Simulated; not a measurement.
An input:

```yaml
crystal:
  lattice:
    - [2.4430857782, 0.0, 0.0]
    - [0.0, 2.4430857782, 0.0]
    - [0.0, 0.0, 3.4532984731]
  atoms:
    - { symbol: Co, position: [0.0, 0.0, 0.0], spin: 1.7 }
    - { symbol: Co, position: [0.5, 0.5, 0.5], spin: -1.7 }
hamiltonian:
  xc: pbe
  pseudopotentials:
    kind: paw
    paw:
      Co: "pseudopotentials/Co.paw"
basis:
  ecutwfc: 420
  fft_grid_basis: typed
kpoints:
  mp_grid: { grid: [21, 21, 15], shift: [0, 0, 0] }
magnetization:
  spin_polarized: true
scf:
  occupations: { method: fermi_dirac, width: 0.05 }
```

Output

```
Engine: dft, x86_64-unknown-linux-gnu
Pseudopotentials: kind: paw
Pseudopotential: Co, paw, valence charge 17, recommended cutoff 420 eV (normal) 
Functional definition: PBE
  parameter kappa = 0.804
  parameter beta = 0.06672455060314922
  exchange = pbe_x(kappa = kappa, mu = beta*pi^2/3)
  correlation = pbe_c(beta = beta)
Crystal: 2 atoms, lattice volume = 20.612 Å³
Basis set: ecut = 420 eV, 387 PW (Γ)
Bands: 23, of which v1, the nominal top of the filled ones, is band 17 counted from 1 (16 counted from 0)
Symmetry: 16 space group operations
Space group: P4/mmm (ITA 123), of the structure as read, at distance tolerance 2.7e-5 Å
Magnetic group: BNS 123.350 (UNI 1010), of the structure as read, at distance tolerance 2.7e-5 Å
k-points: 528 of 6615
Non-local potential: Co, projectors of the file, l = 0: 3, l = 1: 2, l = 2: 3, l = 3: 1
PAW form: soft (Blöchl's): semilocal exchange-correlation on the pseudo side does not see the compensation charge
PAW one-centre angular grid: Co, 590 points (default); XC on 64 Gauss nodes
Initial density: superposition of atomic densities (chi_scale 0.1, normalization cell)
Starting moments: Σ|m| = 3.4 μB on 2 of 2 sites
Starting magnetic order: antiferromagnet; a translation exchanges its spin sublattices: spin-degenerate at every k-point
Initial wavefunctions: pseudopotential atomic-orbital guess
Functional: x = pbe(κ = 0.804, μ = 0.2195149727645171), c = pbe(β = 0.06672455060314922)
SCF iter   1: F=—  HF=-10251.842621 eV  |F-HF|=—  |Δ(HF+E_count)|=         —  Δρ=1.78e-1 (↑1.78e-1 ↓1.78e-1)  dr2=3.20e0  dr2_m=4.70e0  M=0.000 μB ∫|m|=1.109 μB  β_m=0.30  ethr=3.10e-3  ⟨swp⟩=5.3  Hψ=45776  notcnv=0  defer=15
Mixer restart at iter 1: flushing history
SCF iter   2: F=—  HF=-10250.494771 eV  |F-HF|=—  |Δ(HF+E_count)|=    1.35e0  Δρ=1.03e-1 (↑1.03e-1 ↓1.03e-1)  dr2=1.96e-1  dr2_m=1.95e0  M=0.000 μB ∫|m|=1.210 μB  β_m=0.47  ethr=3.10e-3  ⟨swp⟩=2.5  Hψ=25142  notcnv=0  defer=90
SCF iter   3: F=—  HF=-10251.760773 eV  |F-HF|=—  |Δ(HF+E_count)|=    1.27e0  Δρ=7.75e-2 (↑7.75e-2 ↓7.75e-2)  dr2=3.71e-1  dr2_m=9.82e-1  M=0.000 μB ∫|m|=0.744 μB  β_m=0.49  ethr=5.76e-4  ⟨swp⟩=2.7  Hψ=24892  notcnv=0  defer=90
SCF iter   4: F=—  HF=-10251.929661 eV  |F-HF|=—  |Δ(HF+E_count)|=   1.69e-1  Δρ=2.08e-2 (↑2.08e-2 ↓2.08e-2)  dr2=2.80e-2  dr2_m=6.98e-2  M=0.000 μB ∫|m|=0.299 μB  β_m=0.74  ethr=5.76e-4  ⟨swp⟩=2.1  Hψ=18818  notcnv=0  defer=133
SCF iter   5: F=—  HF=-10251.839982 eV  |F-HF|=—  |Δ(HF+E_count)|=   8.97e-2  Δρ=3.41e-2 (↑3.41e-2 ↓3.41e-2)  dr2=1.56e-1  dr2_m=1.57e-1  M=0.000 μB ∫|m|=0.261 μB  β_m=0.60  ethr=8.25e-5  ⟨swp⟩=3.0  Hψ=26712  notcnv=0  defer=135  recentre
...
iter 1 solved again at ethr=5.27e-12 eV; its pass at ethr=3.10e-3 eV (dr2=1.79e-9 eV) is discarded
SCF iter   1: F=—  HF=-10252.231879 eV  |F-HF|=—  |Δ(HF+E_count)|=         —  Δρ=3.14e-6 (↑1.33e-6 ↓3.14e-6)  dr2=1.79e-9  dr2_m=1.92e-10  M=-3.207 μB ∫|m|=3.478 μB  β_m=0.30  ethr=5.27e-12  ⟨swp⟩=1.4  Hψ=94751  notcnv=0
SCF iter   2: F=-10252.231879 eV  HF=-10252.231879 eV  |F-HF|=7.93e-10  |Δ(HF+E_count)|=  4.64e-10  Δρ=2.25e-6 (↑2.25e-6 ↓4.40e-7)  dr2=9.85e-10  dr2_m=2.11e-10  M=-3.207 μB ∫|m|=3.478 μB  ethr=5.27e-12  ⟨swp⟩=2.9  Hψ=51318  notcnv=0
SCF 3 converged in 2 iterations: F = -10252.231879 eV  dr2 = 9.85e-10
WARN: the starting moments were not kept: 1 of 2 ended reversed and 1 kept their direction, counting a site from 0.1 of the cell's largest site moment. The largest reversed, site 0 (counted from 0, in the order of the report's site_moments_mub), started with +1.7 μB and closes at -1.7e0 μB in its sphere. The starting moments cancel, and the net magnetisation is 3.3e0 μB in size, over 0.1 of its absolute magnetisation of 3.4e0 μB. The SCF closed on another magnetic arrangement than the starting moments describe; that does not show which of the two is lower. This SCF took its magnetisation from a saved state (the deck's checkpoint.read, a session's seed or a resume), or from the single point or search that the run made first, and not from the starting moments. Where the run's atoms have moved since that state, how it is taken is a key of its own (checkpoint.density_extrapolation: follow_atoms, where typed, takes the whole of its magnetisation to them with its atoms, but for some exceptions; the density_extrapolation keyword of a session's seed is the same key). To be rid of a resumed run's state, run its deck in a fresh run directory. To be rid of the state of a single point that the run made first, give starting moments in the input or, where a deck that gives them still makes one, type scf.lower_state_search: off. To try another start, run it without that state.
SCF converged after 2 iterations
Magnetization: -3.2069 μB (15.3966 up, 18.6034 down)
Absolute magnetization: 3.4790 μB (∫|ρ↑−ρ↓|, with the PAW one-centre terms)
Spin contamination: 0.0459 ħ² per cell (⟨S²⟩ above its minimum at these occupations)
Per-site moments (μB) at R_I (Å): [(-1.6659227330555753, 1.0075181948097582), (-1.6659316782812728, 1.0075181948097582)]
Free energy (F): -10252.231879 eV
Harris-Foulkes:  -10252.231879 eV  (|F-HF|=7.93e-10)
Internal energy: -10252.213497 eV  (E = F + TS)
E sigma→0 (E₀):  -10252.222688 eV
Entropy (-TS):   -0.018381 eV (-9.191 meV/atom)
Fermi energy:    19.975972 eV
--- Per-component energies (eV) ---
  E_band       = -450.050135
  E_kinetic    = 910.618361
  E_local      = -5516.631042  (includes V_loc(G=0)·N_el)
  E_nonlocal   = 908.096761
  E_hartree    = 2318.842497
  E_xc         = -319.243341
  E_vxc        = -412.056673  (∫ρ·V_xc dr)
  E_paw        = -3030.637960  (= ΣΔE_a)
  E_vpaw       = -977.764175  (= ΣTr[D̂ρ^β])
  E_aug_tail   = 0.000136  (compensation charges beyond the density's cutoff)
  E_ewald      = -5523.258909
  E_smearing   = -0.018381  (= −TS)
  E_closure    = 0.000000  (closes the sum)
  Σ components = -10252.231879   (vs F -10252.231879, Δ=0.00e0)
--- Band table (eV; the first three rows and the last of 1056) ---
  k-point 0 ↑: bands = ["-74.1880", "-74.0915", "-37.6490", "-37.4086", "-37.4086", "-37.2556", "-37.2556", "-37.2549", "10.5539", "15.4986", "16.2725", "18.7232", "18.7232", "18.7253", "20.2889", "20.2925", "21.2497", "21.4048", "21.4048", "22.5189", "30.9772", "35.3802", "35.3802"]
  k-point 1 ↑: bands = ["-74.1870", "-74.0925", "-37.6448", "-37.4069", "-37.4069", "-37.2594", "-37.2573", "-37.2573", "10.6160", "15.4987", "16.2962", "18.6947", "18.7442", "18.7442", "20.2644", "20.2990", "21.2387", "21.3621", "21.3621", "22.2724", "31.3221", "35.4841", "35.4841"]
  k-point 2 ↑: bands = ["-74.1838", "-74.0957", "-37.6328", "-37.4020", "-37.4020", "-37.2729", "-37.2623", "-37.2623", "10.8009", "15.4896", "16.3664", "18.6047", "18.8072", "18.8072", "20.1818", "20.3288", "21.2064", "21.2385", "21.2385", "21.6507", "32.2439", "35.7896", "35.7896"]
  k-point 527 ↓: bands = ["-76.1305", "-76.1305", "-39.5204", "-39.5182", "-39.4979", "-39.4950", "-39.3973", "-39.3970", "15.3680", "15.3687", "16.2382", "16.2506", "16.6004", "16.6168", "18.2689", "18.2718", "19.5669", "19.5673", "27.3651", "27.7568", "28.3205", "28.7955", "30.6506"]
```

Command:

```sh
dft run input.yaml --threads 1 --pin off --max-ram 3584MiB --backend cpu --events-out ev --progress --plain --runs-dir out
```

On 1 thread of Intel(R) Xeon(R) Platinum 8259CL CPU @ 2.50GHz (Skylake/Cascade Lake) (shared host) this took about 270 s of wall time and 260 s of CPU time.
